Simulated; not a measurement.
GeSnHF (chair-type functionalised monolayer) from LDA to hybrids

All numbers come from an electronic-structure code. No magnetic order and no zero-point or thermal motion; the cell was built from a prototype and may be hypothetical.

The cell is GeSnHF as a chair-type functionalised monolayer; cell and atoms were relaxed with r2SCAN. The sheet's in-plane cell has a = 4.421 Å, b = 4.421 Å (γ = 120.0°), and its outermost atoms lie 4.13 Å apart along the normal. Ge is surrounded by 1 H at 1.54 Å and 3 Sn at 2.64 Å; Sn is surrounded by 1 F at 1.92 Å and 3 Ge at 2.64 Å; H is surrounded by 1 Ge at 1.54 Å and 6 H at 4.42 Å; F is surrounded by 1 Sn at 1.92 Å.

```
CELL_PARAMETERS angstrom
4.42135 0.00000 0.00000
-2.21067 3.82900 0.00000
0.00000 0.00000 32.06587
ATOMIC_POSITIONS crystal
Ge 0.33333 0.66667 0.32298
Sn 0.66667 0.33333 0.30208
H 0.33333 0.66667 0.37115
F 0.66667 0.33333 0.24233
```
Two periodic directions, a and b.

Relaxed lattice by functional, symmetry kept:
```csv
functional,k mesh,a (Å),thickness (Å)
PBE,6×6×1,4.490,4.17
r2SCAN,6×6×1,4.421,4.13
PBEsol,6×6×1,4.420,4.15
LDA,6×6×1,4.369,4.11
```

Gaps on the r2SCAN cell, each the least over its mesh and the special points:

| level | k mesh | gap (eV) | kind | edges | least direct gap (eV) | rough cost |
| --- | --- | --- | --- | --- | --- | --- |
| LDA | 6×6×1 | 0.18 | direct | Γ | 0.18 | 24 core-seconds |
| PBE | 6×6×1 | 0.32 | direct | Γ | 0.32 | 60 core-seconds |
| PBE+SOC | 6×6×1 | 0.20 | direct | Γ | 0.20 | 2.7 core-minutes |
| r2SCAN | 6×6×1 | 0.58 | direct | Γ | 0.58 | 80 core-seconds |
| PBE0 | 6×6×1 | 1.53 | direct | Γ | 1.53 | 30 core-minutes |

PBE, PBE+SOC: smearing of 0.02 eV; the others have fixed occupations.
Wave cutoffs: 420 eV, 500 eV (r2SCAN).
Costs come from shared machines and give only the order; PBE's includes the band path. The runs had 4 threads of AMD EPYC 7R43 64-Core Processor (Zen 3), with other jobs on the host.

With r2SCAN the gap is 0.58 eV and direct, at Γ. Spin-orbit coupling changes the PBE gap by -0.12 eV, to 0.20 eV. With so small a gap spin-orbit coupling can invert the bands, which the size of the gap doesn't show: the edges may have crossed and parted again.

Spin-orbit coupling moves the least or the direct gap by up to 0.12 eV, so it has to be included where a tenth of an eV counts. Among these functionals the gap stays direct.

Only the levels marked +SOC include spin-orbit coupling.

The meshes of the hybrids are coarse, so their gaps aren't converged to the digits shown.

For some runs the program warns that the potential is rough where the density is thin, which bears on empty states near the vacuum.
